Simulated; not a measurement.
**Relaxing molybdenum (diamond)**

Computed with an electronic-structure code, DFT, PBE, plane waves (420 eV) with PAW, scalar-relativistic.

k-point mesh 10×10×10, Fermi-Dirac smearing 0.1 eV, no spin polarisation. Cell and atoms relax.

Starting structure:

```yaml
crystal:
  lattice:
    - [0.0, 2.7608283082, 2.7608283082]
    - [2.7608283082, 0.0, 2.7608283082]
    - [2.7608283082, 2.7608283082, 0.0]
  atoms:
    - { symbol: Mo, position: [0.125, 0.125, 0.125] }
    - { symbol: Mo, position: [0.875, 0.875, 0.875] }
hamiltonian:
  xc: pbe
  pseudopotentials:
    kind: paw
    paw:
      Mo: "pseudopotentials/Mo.paw"
basis:
  ecutwfc: 420
  fft_grid_basis: typed
kpoints:
  mp_grid: { grid: [10, 10, 10], shift: [0, 0, 0] }
magnetization:
  spin_polarized: false
scf:
  occupations: { method: fermi_dirac, width: 0.1 }
relax:
  max_steps: 60
  f_tol: 0.01
  cell: {}
```

Problem. The pressure at the start is 11.4 GPa. By how much does the volume change?

Solution. From 21.04 to 23.03 Å³ per atom, 9.4 %. The final cell has a = 5.690 Å.

Problem. How much energy does the relaxation gain?

Solution. 65.7 meV per atom.

The PBE relaxation behind this (2 atoms in its input) took 13 s of wall time on one thread of Intel Xeon Platinum 8259CL (Skylake/Cascade Lake). Launch command: `dft run input.yaml --threads 1 --pin off --max-ram 3584MiB --backend cpu --events-out ev --progress --plain --runs-dir out`. The host was shared with other jobs. The program was a development build.
